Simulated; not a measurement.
**Na on a Cu site in LaCuSeO, calculated**

Computed with a plane-wave PAW code (scalar-relativistic, PAW set soft_2): PBEsol, no spin polarisation, 420 eV cutoff, k-mesh 2×2×2 shifted by half a step.

The relaxed host crystal (Kohn–Sham gap 1.41 eV):

```
CELL_PARAMETERS angstrom
4.01725 0.00000 0.00000
0.00000 4.01725 0.00000
0.00000 0.00000 8.63341
ATOMIC_POSITIONS crystal
La 0.50000 0.00000 0.14274
La 0.00000 0.50000 0.85726
Cu 0.00000 0.00000 0.50000
Cu 0.50000 0.50000 0.50000
O 0.00000 0.00000 0.00000
O 0.50000 0.50000 0.00000
Se 0.50000 0.00000 0.66865
Se 0.00000 0.50000 0.33135
```

Supercell of 32 atoms, rows of the matrix [[0,2,0],[2,0,0],[0,0,-1]] times the cell vectors; Na on a Cu site at (0.000, 0.000, 0.500) in fractions of the cell above. Atoms are relaxed at the host's cell. The cell loses 1 of its 8 Cu, so this is a heavily doped crystal.

Distances from the Na atom (Å), by shell of the perfect crystal:

```
shell  perfect crystal  relaxed, charge 0
 4 Se             2.48               2.60
 4 Cu             2.84               2.92
 4 La             3.68               3.69
```

| charge | gap of the cell on the mesh (eV) | carriers |
| --- | --- | --- |
| 0 | 2.45 | none in the bands |

On this mesh the host's own supercell has a gap of 2.39 eV.

Formation energy of the neutral defect: -0.55 eV, taking atoms from and to the elements' standard states (no corrections for gases), so it belongs to those chemical potentials alone.

A negative value doesn't mean that the atoms enter by themselves: with the elements as reservoirs, compounds of them would form first.

Caveats: semilocal functionals make gaps too small, which shifts levels too; small supercell, so energies and levels can be off by tenths of an eV; the atoms kept the symmetry of the start, so a distorted state could lie lower.

Time and hardware: 5 of the runs behind this (inputs of 8 to 32 atoms) needed 2.9 to 30 s of wall time each (median 12 s), on 8 threads of Arm Neoverse V2. Of these: PBEsol single point (32 atoms), 2.9 s; PBEsol cell relaxation (2 runs, 8 atoms), 12 to 14 s each; PBEsol relaxation (32 atoms), 30 s. Launch command: `dft run input.yaml --threads 8 --pin off --max-ram 14336MiB --backend cpu --events-out ev --progress --plain --runs-dir out`. The times give a sense of scale, and aren't a controlled comparison. The machines were shared with other jobs. The program was a development build.
